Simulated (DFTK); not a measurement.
# NbW under changes of volume

One of the cells (19.235 Å³/atom); the others are scaled copies at fixed shape and fractional positions:

```
Nb W
1.0
     0.00000    2.67934    2.67934
     2.67934    0.00000    2.67934
     2.67934    2.67934    0.00000
Nb W
1 1
Direct
  0.00000 0.00000 0.00000
  0.50000 0.50000 0.50000
```

The cell was built by a generator and needn't be a form met in nature.

* Program: DFTK 0.8.2
* Functional: PBE
* Potentials or basis: dojo.nc.sr.pbe.v0_4_1.standard.upf (PBE)
* Cutoff: 1116 eV
* k mesh: 9 × 9 × 9
* Occupations: fermi-dirac, width 0.05 eV
* Spin: no spin polarisation

```csv
volume (Å³/atom),energy over the lowest point (meV/atom),pressure (GPa)
18.081,?,?
18.465,17.33,7.6
18.850,4.12,3.6
19.235,0.00,0.0
19.619,4.06,-3.3
20.004,15.51,-6.2
20.389,33.62,-8.8
```

What does the run at 18.081 Å³/atom give?

Energy over the lowest point 40.65 meV/atom; pressure 12.0 GPa.

Worked out: A Birch-Murnaghan fit of order 3 (a polynomial in V^(-2/3)) to the other rows has its minimum at 19.23 Å³/atom with B0 = V·E''(V) = 170 GPa and B' = 4.2. It gives 40.57 meV/atom at 18.081 Å³/atom, against the run's 40.65, and -dE/dV = 11.9 GPa, against 12.0.

Energies are extrapolated to zero smearing.

Timing: 7 timed runs behind this (PBE single point; inputs of 2 atoms) needed 79 to 89 s of wall time each (median 84 s), on one thread of Intel Xeon Platinum 8488C (Sapphire Rapids). Launch command: `julia --threads=1 run.jl`. The hosts were shared, so the times are rough.
